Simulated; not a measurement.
**Two states of K2MnSeSO6**

```
K Mn S Se O
1.0
     2.83566    4.87196   -0.02695
    -2.67916    4.78160   -0.00168
    -0.08017   -3.23617    6.11057
K Mn S Se O
2 1 1 1 6
Direct
  0.18692 0.17026 0.56599
  0.81013 0.77949 0.42049
  0.00028 0.99312 0.01205
  0.61528 0.64809 0.88220
  0.36897 0.37443 0.11473
  0.74672 0.27294 0.76144
  0.74115 0.76336 0.78403
  0.25665 0.77841 0.77241
  0.24968 0.71382 0.22776
  0.73505 0.21536 0.22826
  0.25138 0.25043 0.23454
```

The numbers come from plane-wave PAW DFT: r2SCAN, with U_eff = 6.87 eV on Mn d, U_eff = 4.03 eV on O p (all-electron-ortho-atomic projectors), 500 eV, 4×4×3 (shifted by 0.5, 0.5, 0 steps) k points, fermi-dirac occupations (width 0.1 eV). Nothing was relaxed.

State A: Mn3 up (collinear spin). State B: no moments (no spin polarisation).

Question: Which state is lower, and how do they differ?

Answer: State A is lower by 542.9 meV an atom at zero smearing; in free energy at this smearing B lies +536.7 meV an atom from A.

| state | free energy (meV/atom) | largest moment in a small sphere (μB) | net moment (μB/cell) | gap on mesh (eV) | pressure (GPa) | largest force (eV/Å) |
| --- | --- | --- | --- | --- | --- | --- |
| A | 0.0 | 4.29 | 5.00 | 4.95 | -2.6 | 5.01 |
| B | 536.7 | 0.00 | 0.00 | metal | -6.8 | 4.92 |

Origin: a cell with a point defect, so it need not be a known compound. Caveats: an odd or shifted mesh can miss the band edges, so this level's true gap may be smaller; atoms or cell far from equilibrium; odd electron count without spin polarisation, so a magnetic state may lie lower; the Fermi level lies in a narrow band between gaps, which spin or distortion may split; the k mesh is coarse if the cell is a metal.

Run times: of two timed runs behind this (inputs of 11 atoms), the shorter took 1.8 min of wall time and the longer 2 min, on 2 threads (processor not recorded). The program was a development build.
